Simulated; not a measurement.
# Notes on CuF2

```yaml
crystal:
  lattice:
    - [2.86374, 2.52590, 0.00000]
    - [2.86374, -2.52590, 0.00000]
    - [-2.49947, 0.00000, -4.40726]
  atoms:
    - { symbol: Cu, position: [0.00000, 0.00000, 0.00000] }
    - { symbol: Cu, position: [0.50000, 0.50000, 0.50000] }
    - { symbol: F, position: [0.31390, 0.58370, 0.83630] }
    - { symbol: F, position: [0.91630, 0.18610, 0.66370] }
    - { symbol: F, position: [0.68610, 0.41630, 0.16370] }
    - { symbol: F, position: [0.08370, 0.81390, 0.33630] }
```

Level: r2SCAN, no spin polarisation; 500 eV; 7×7×5 Γ-centred mesh; fermi-dirac occupations (width 0.1 eV); the program, fixed geometry.

Electronic structure: It is a metal on this mesh, though the bands barely overlap, with about 4.5 states/eV a cell as the mean within 0.25 eV of the Fermi level, mostly Cu d (54 %) and F p (45 %).
Stress: The pressure is 5.5 GPa (compression positive), so with the atoms held at these fractions the cell would first expand; the forces are large, so a full relaxation may end otherwise. The principal stresses -8.7, -7.6, 32.8 GPa differ, so its shape would change too.
Formation energy: -1.00 eV an atom against the elements' usual phases (free molecules for gases, crystals otherwise, with no correction for O₂ or N₂), so it is bound against them; other compounds may still compete. Relaxing would lower it.
Forces: The largest is on F5 (and as large on other atoms): 4.83 eV/Å, components (-4.03, 2.40, -1.12). It makes 71° with the line to a nearest neighbour, Cu1 at 1.98 Å.
Contacts: Cu–F at 1.98 Å: least valence density 0.51 e/Å³ and ELF 0.14 there. F–F at 2.00 Å: least valence density 0.36 e/Å³ and ELF 0.05 there. These are pseudo-fields; inside the PAW spheres they differ from the all-electron ones.
Charges: Bader charges in e: Cu +1.20, F -0.60. In the mean Cu gives up most and F takes most.

Origin: a known structure type with other elements, at an estimated volume, so it need not be a known compound. Caveats: many states at the Fermi level without spin polarisation, so a magnetic state may lie lower; atoms or cell far from equilibrium.

Time and hardware: the run behind this (6 atoms in its input) needed 73 s of wall time on one thread (processor not recorded). The program was a development build.
